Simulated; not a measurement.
Computed with DFT PBE, scalar-relativistic, plane waves, PAW, and for the lanthanide a 4f-in-core norm-conserving potential. Settings: cutoff 690 eV, Γ-centred meshes spaced at most about 0.3 Å⁻¹, and about 0.25 Å⁻¹ or finer for metals (2π included), Gaussian smearing. No spin polarisation in the final relaxations.

All energies are static (0 K, no zero-point motion). All come from trial cells, and lower structures may exist.

Problem. Order these relaxed structures of SmSb by energy, lowest first, with the energy over the lowest of them.
A.

```
Sm Sb
1.0
     0.00000    3.82065    3.82065
     3.82065    0.00000    3.82065
     3.82065    3.82065    0.00000
Sm Sb
2 2
Direct
  0.50000 0.50000 0.50000
  0.75000 0.75000 0.75000
  0.25000 0.25000 0.25000
  0.00000 0.00000 0.00000
```

B.

```
Sm Sb
1.0
     3.85156    0.00000    0.00000
     0.00000    3.85156    0.00000
     0.00000    0.00000    3.85156
Sm Sb
1 1
Direct
  0.50000 0.50000 0.50000
  0.00000 0.00000 0.00000
```

C.

```
Sm Sb
1.0
     0.00000    3.15201    3.15201
     3.15201    0.00000    3.15201
     3.15201    3.15201    0.00000
Sm Sb
1 1
Direct
  0.50000 0.50000 0.50000
  0.00000 0.00000 0.00000
```

Solution. C (0 meV/atom), B (332 meV/atom), A (822 meV/atom). Forms: C rock salt type, Fm-3m; B caesium chloride type, Pm-3m; A NaTl (B32) type, Fd-3m. Counting Sb atoms around Sm (those within 1.25 times the shortest such distance or 1.15 times the sum of covalent radii, 1.27 where that leaves under three; a plus sign parts nearer from farther groups): C has Sm 6; B has Sm 8; A has Sm 4+6.

Spin–orbit coupling, which can matter for Sb, is left out. Cells relaxed within their symmetry can be saddle points. The part of the Crystallography Open Database at hand lists SmSb in space group No. 225; sharing a group (Fm-3m) doesn't make a cell the listed structure. Some candidate types were left out of the draw beforehand, so a known form may be missing.

The lanthanide is trivalent by construction, without f bands, f moments or other valences.

Timing: 3 of the runs behind this (PBE cell relaxation; inputs of 2 to 4 atoms) took 41 to 82 s of wall time each, on one thread of Arm Neoverse V1. Launch command: `dft run input.yaml --threads 1 --pin off --max-ram 2560MiB --backend cpu --events-out ev --progress --plain --runs-dir out`. The hosts were shared, and the program was a development build.
